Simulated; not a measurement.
# A free layer of EuF2

The task, for EuF2: strain the sheet in its plane.

Computed with an electronic-structure code (DFT PBE+U+D3(BJ), scalar-relativistic, plane waves, PAW, unless a step's input says otherwise).

## (1) The structure to begin with

The structure is trigonal, space group P-3m1 (No. 164). Conventional cell: a = 3.913 Å, b = 3.913 Å, c = 32.000 Å, α = 90.00°, β = 90.00°, γ = 120.00°. Eu (site symmetry -3m) is surrounded by 6 F at 2.47 Å. Around F (site symmetry 3m) lie 3 Eu at 2.47 Å.

Structure file:

```xyz
3
Lattice="3.9132 0.0000 0.0000 -1.9566 3.3890 0.0000 0.0000 0.0000 32.0000" Properties=species:S:1:pos:R:3 pbc="T T T"
Eu    0.0000    0.0000   16.0000
F     0.0000    2.2593   16.9903
F     1.9566    1.1297   15.0097
```

This is the layer as relaxed in an earlier run (-10388.5122 eV a cell), gap on the mesh 2.67 eV, ionisation potential 4.70 eV, electron affinity 2.03 eV.

## (2) +2 % Strain along x, y held

The input, input.yaml:

```yaml
crystal:
  lattice:
    - [3.9914922197, 0.0, 0.0]
    - [-1.9957461099, 3.3889545699, 0.0]
    - [0.0, 0.0, 32.0]
  atoms:
    - { symbol: Eu, position: [0.0, 0.0, 0.5], spin: 7.42 }
    - { symbol: F, position: [0.3333333333, 0.6666666667, 0.5309454699] }
    - { symbol: F, position: [0.6666666667, 0.3333333333, 0.4690545301] }
  periodic: [true, true, false]
basis:
  ecutwfc: 420
kpoints:
  mp_grid: { grid: [9, 9, 1] }
  band_path:
    path:
      - [0, 0, 0]
      - [0.5, 0, 0]
      - [0.3333333333333, 0.3333333333333, 0]
      - [0, 0, 0]
    npoints: 8
hamiltonian:
  xc: pbe
  dispersion: d3bj
  hubbard: { sites: [{ species: Eu, l: f, u_eff: 6.0 }] }
scf:
  occupations: { method: gaussian, width: 0.02 }
  lower_state_search: "off"
output:
  forces: true
  stress: true
  eigenvalues: true
  populations: true
  write_density: true
  write_potential: true
  elf: true
  volumetric_format: npy
magnetization:
  spin_polarized: true
relax:
  adjacent_minimum: "off"
  f_tol: 0.01
  max_steps: 40
```

The run is started by

```bash
$ dft run input.yaml --threads 4 --pin off --max-ram 10240MiB --backend cpu --events-out ev --progress --plain --runs-dir out
```

Further runs follow: -2 % Strain along x, y held; +5 % Strain along x, y held.

**Question.** What will these runs give? Wanted: C11 and C12.

As calculated:

```
   quantity          value
C11 and C12  40 and 10 N/m
```

The slopes at ±2 % give C11 = 40 N/m and C12 = 10 N/m. The gap goes from 2.69 eV at -2 % over 2.67 eV at rest to 2.63 eV at +5 %. Other magnetic orders or occupations could lie lower; they were not searched in full. Spin-orbit coupling is left out, which matters for the bands of Eu.

Wall-clock times with 3 atoms in the input, where recorded: PBE+U+D3(BJ) cell relaxation, 54 s; PBE+U+D3(BJ) relaxation (3 runs), 2.7 to 3 min each. They ran on 4 threads of Intel Xeon at 2.5 GHz (Skylake/Cascade Lake). This isn't a like-for-like benchmark. The hosts were shared with other jobs. The program was a development build.
